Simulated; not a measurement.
A trial cell of Si₂N, before relaxation:

Space group I4/mmm (No. 139). a = 3.805 Å, b = 3.805 Å, c = 4.762 Å, α = 90.00°, β = 90.00°, γ = 90.00°
| atom | site | symmetry | x | y | z |
| --- | --- | --- | --- | --- | --- |
| Si | 4d | -4m2 | 0.0000 | 0.5000 | 0.2500 |
| N | 2a | 4/mmm | 0.0000 | 0.0000 | 0.0000 |

These are results of an electronic-structure code, DFT PBE, scalar-relativistic, plane waves, PAW, not measurements. Cutoff 420 eV, Gaussian smearing, Γ-centred meshes. Cell and atoms relax first on a coarse mesh and then on a finer one. In between, the cell is made exact in the group found at 0.06 Å. In metals the finer mesh still leaves noise of several meV/atom or more. The steps can't lower the symmetry of their start. No spin polarisation.

A guess keeps its type if space group and coordination stay and the shape of the cell changes little (axis ratios within about 15 %, angles within 6°); the volume may change.

**Question.** Will the relaxed cell still be of the starting type?

**Answer.** It keeps its type. The symmetry stays I4/mmm (No. 139). The volume per atom grows by 16.5 %, from 11.5 to 13.4 Å³. The shortest distance goes from 2.24 Å (Si–N) to 2.37 Å (Si–N). The ratio c/a of the conventional cell changes by a factor of 0.94. Counting neighbours within 15 % of an atom's shortest distance, the start has N 8, Si 6 and the end N 8, Si 6.

The last run used a 16×16×16 mesh for its 3-atom cell and Gaussian smearing of 0.10 eV. An odd number of electrons in the primitive cell allows no gap without spin; a larger cell or a magnetic state could open one. The cell is a metal run without spin; a magnetic state may lie lower. Symmetry constrained the relaxation, so the result can be a saddle point. Another cell of Si2N relaxed alike, in P6_3/mmc, lies 0.94 eV/atom lower, so this cell isn't the stable form at this level.

Wall-clock times, where recorded: PBE single point (3 atoms), 0.9 s; PBE cell relaxation (3 runs, 3 to 6 atoms), 8.7 to 68 s each. They ran on one thread of Arm Neoverse V1. Launch command: `dft run input.yaml --threads 1 --pin off --max-ram 2048MiB --backend cpu --events-out ev --progress --plain --runs-dir out`. The times give a sense of scale, and aren't a controlled comparison. The hosts were shared with other jobs. The program was a development build.
